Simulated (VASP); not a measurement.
# MoS2 in VASP: notebook, part 2 of 2

VASP 6.6.1. The steps go on from the part before.

## 3. Single point, PBE+D3(BJ)

INCAR reads:

```
SYSTEM = MoS2
  PREC = Accurate
  ENCUT = 520
  EDIFF = 1E-6
  ISMEAR = 0
  SIGMA = 0.1
  LREAL = .FALSE.
  LASPH = .TRUE.
  NELM = 100
  ALGO = Fast
  ISIF = 2
  LWAVE = .FALSE.
  LCHARG = .FALSE.
  LDIPOL = .TRUE.
  IDIPOL = 3
  DIPOL = 0.5 0.5 0.500
  GGA = PE
  IVDW = 12
  NBANDS = 20
```

KPOINTS reads:

```
Automatic mesh
0
G
  15 15 1
  0 0 0
```

POSCAR reads:

```
MoS2
1.0
    3.1348070126      0.0000000000      0.0000000000
   -1.5674035063      2.7148225088      0.0000000000
    0.0000000000      0.0000000000     32.0000000000
Mo S
1 2
Direct
    0.0000000000      0.0000000000      0.5000000000
    0.3333333333      0.6666666667      0.5502952945
    0.6666666667      0.3333333333      0.4497047055
```

Potentials or basis: VASP PAW PBE potentials, release 64 (Mo_sv, S).

On the command line:

```bash
cat potpaw_PBE.64/Mo_sv/POTCAR potpaw_PBE.64/S/POTCAR > POTCAR
mpirun -np 1 vasp_std > vasp.out
```

OUTCAR:

```text
SYSTEM = MoS2
   PREC = Accurate
   ENCUT = 520
   EDIFF = 1E-6
   ISMEAR = 0
   LREAL = .FALSE.
   LASPH = .TRUE.
   NELM = 100
   ISIF = 2
   GGA = PE
   IVDW = 12
 IVDW          = 12

 ion  position               nearest neighbor table
   1  0.000  0.000  0.500-   2 2.42   3 2.42   2 2.42   3 2.42   3 2.42   2 2.42
   2  0.333  0.667  0.550-   1 2.42   1 2.42   1 2.42
   3  0.667  0.333  0.450-   1 2.42   1 2.42   1 2.42

  LATTYP: Found a hexagonal cell.
 ALAT       =     3.1348070126
 C/A-ratio  =    10.2079649150

  Lattice vectors:

 A1 = (   3.1348070126,   0.0000000000,   0.0000000000)
 A2 = (  -1.5674035063,   2.7148225088,   0.0000000000)
 A3 = (   0.0000000000,   0.0000000000,  32.0000000000)

Analysis of symmetry for initial positions (statically):
=====================================================================
 Subroutine PRICEL returns:
 Original cell was already a primitive cell.

 Routine SETGRP: Setting up the symmetry group for a
 hexagonal supercell.

 Subroutine GETGRP returns: Found 12 space group operations
 (whereof 12 operations were pure point group operations)
[... 175 lines left out ...]
 fundamental gap:      0.0691588357
 Fermi energy:        -2.5246568208

 k-point     1 :       0.0000    0.0000    0.0000
  band No.  band energies     occupation
      1     -64.3300      2.00000
      2     -38.4105      2.00000
      3     -38.2711      2.00000
      4     -38.2711      2.00000
      5     -17.5098      2.00000
      6     -16.3991      2.00000
[... 541 lines left out ...]
     19       4.2813      0.00000
     20       6.0640      0.00000

 [... further k-points ...]

------------------------ aborting loop because EDIFF is reached ----------------------------------------

 vacuum level on the upper side and lower side of the slab       (xc-potential included)        -0.013        -0.013

 Edisp (eV)   -0.96290

 E8    (eV) :    -0.4172

  FORCE on cell =-STRESS in cart. coord.  units (eV):
  Direction    XX          YY          ZZ          XY          YZ          ZX
  --------------------------------------------------------------------------------------
  -------------------------------------------------------------------------------------
  Total      -0.04053    -0.04053    -0.06533    -0.00000     0.00000     0.00000
  in kB      -0.23845    -0.23845    -0.38435    -0.00000     0.00000     0.00000
  external pressure =       -0.29 kB  Pullay stress =        0.00 kB

 VOLUME and BASIS-vectors are now :
 -----------------------------------------------------------------------------
  energy-cutoff  :      520.00
  volume of cell :      272.33
      direct lattice vectors                 reciprocal lattice vectors
     3.134807013  0.000000000  0.000000000     0.318998904  0.184174103  0.000000000
    -1.567403506  2.714822509  0.000000000     0.000000000  0.368348206  0.000000000
     0.000000000  0.000000000 32.000000000     0.000000000  0.000000000  0.031250000

 POSITION                                       TOTAL-FORCE (eV/Angst)
 -----------------------------------------------------------------------------------
      0.00000      0.00000     16.00000        -0.000000      0.000000      0.000000
     -0.00000      1.80988     17.60945        -0.000000     -0.000000     -0.012950
      1.56740      0.90494     14.39055         0.000000      0.000000      0.012950
 -----------------------------------------------------------------------------------
    total drift:                               -0.000000      0.000000      0.000000

  FREE ENERGIE OF THE ION-ELECTRON SYSTEM (eV)
  ---------------------------------------------------
  free  energy   TOTEN  =       -21.9622941218 eV

  energy  without entropy=      -21.9527329025  energy(sigma->0) =      -21.95751351

 vacuum level on the upper side and lower side of the slab         2.507         2.507
```

OSZICAR:

```text
N       E                     dE             d eps       ncg     rms          rms(c)
DAV:   1     0.153241473032E+03    0.15324E+03   -0.12751E+04  1504   0.970E+02
DAV:   2    -0.868242763948E+01   -0.16192E+03   -0.15738E+03  1540   0.207E+02
DAV:   3    -0.223896627596E+02   -0.13707E+02   -0.13591E+02  1484   0.553E+01
[... 14 lines left out ...]
RMM:  18    -0.209993522095E+02   -0.17195E-04   -0.50111E-06  1163   0.990E-03    0.404E-03
RMM:  19    -0.209993792054E+02   -0.26996E-04   -0.23287E-06  1039   0.674E-03    0.338E-03
RMM:  20    -0.209993897852E+02   -0.10580E-04   -0.54988E-07   879   0.327E-03    0.283E-03
RMM:  21    -0.209993935816E+02   -0.37964E-05   -0.18570E-07   732   0.174E-03    0.799E-04
RMM:  22    -0.209993945270E+02   -0.94536E-06   -0.47837E-08   518   0.120E-03
   1 F= -.21962294E+02 E0= -.21957514E+02  d E =-.956122E-02
```

Wall time 2.5 min (1 thread of AMD EPYC 9R45 (Zen 5), shared host); peak memory 0.41 GiB.

What came out:

```
Free energy                : -21.9623 eV
Largest force              : 0.013 eV/Å
Band gap on the k mesh     : none (metal or under the smearing width)
Dispersion energy per atom : -0.321 eV
```

Forces on the atoms (eV/Å):
```
Mo   0.000  0.000  0.000
S    0.000  0.000 -0.013
S    0.000  0.000  0.013
```

## 4. Single point, PBE+D3(BJ)

This run uses another cell than the first one, of 91.64 Å³/atom, 1.009 times its volume.

INCAR reads:

```
SYSTEM = MoS2
PREC = Accurate
ENCUT = 520
EDIFF = 1E-6
ISMEAR = 0
SIGMA = 0.1
LREAL = .FALSE.
LASPH = .TRUE.
NELM = 100
ALGO = Fast
ISIF = 2
LWAVE = .FALSE.
LCHARG = .FALSE.
LDIPOL = .TRUE.
IDIPOL = 3
DIPOL = 0.5 0.5 0.500
GGA = PE
IVDW = 12
NBANDS = 20
```

KPOINTS is that of step 3.

POSCAR reads:

```
MoS2
1.0
    3.1496331550      0.0000000000      0.0000000000
   -1.5748165775      2.7276623248      0.0000000000
    0.0000000000      0.0000000000     32.0000000000
Mo S
1 2
Direct
    0.0000000000      0.0000000000      0.5000000000
    0.3333333333      0.6666666667      0.5498984640
    0.6666666667      0.3333333333      0.4501015360
```

On the command line:

```bash
cat potpaw_PBE.64/Mo_sv/POTCAR potpaw_PBE.64/S/POTCAR > POTCAR
mpirun -np 1 vasp_std > vasp.out
```

Run time: 2.4 min. Hardware: 1 thread of AMD EPYC 9R45 (Zen 5), shared host; peak memory 0.41 GiB.

The run converged. Its results:

```yaml
Free_energy: -21.9612 eV
Largest_force: 0.053 eV/Å
Band_gap_on_the_k_mesh: none (metal or under the smearing width)
Dispersion_energy_per_atom: -0.319 eV
```

Forces on the atoms (eV/Å):
```
Mo   0.000  0.000  0.000
S    0.000  0.000  0.053
S    0.000  0.000 -0.053
```

Levels at points of the mesh, in eV from the Fermi level:
```
           k point  band 9  band 10  band 11  band 12  band 13  band 14  band 15  band 16  band 17  band 18
(0.00, 0.00, 0.00)   -3.81    -3.11    -1.11    -0.92    -0.92    -0.14    -0.14     3.20     3.20     4.52
```

## 5. The runs side by side

| cell | k mesh | gap on the mesh (eV) | largest force (eV/Å) |
| --- | --- | --- | --- |
| the clean substrate in the cell of the map | 9 × 9 × 1 | none | 0.04 |
| P-3m1, 90.78 Å³/atom | 15 × 15 × 1 | none | 0.01 |
| P-3m1, 91.64 Å³/atom | 15 × 15 × 1 | none | 0.05 |

Alike in all rows: task single point; level PBE+D3(BJ); potentials or basis VASP PAW PBE potentials, release 64 (Mo_sv, S); no spin polarisation; cutoff (eV) 520; smearing gaussian 0.1 eV.

Absolute energies hang on the potentials; compare differences alone.
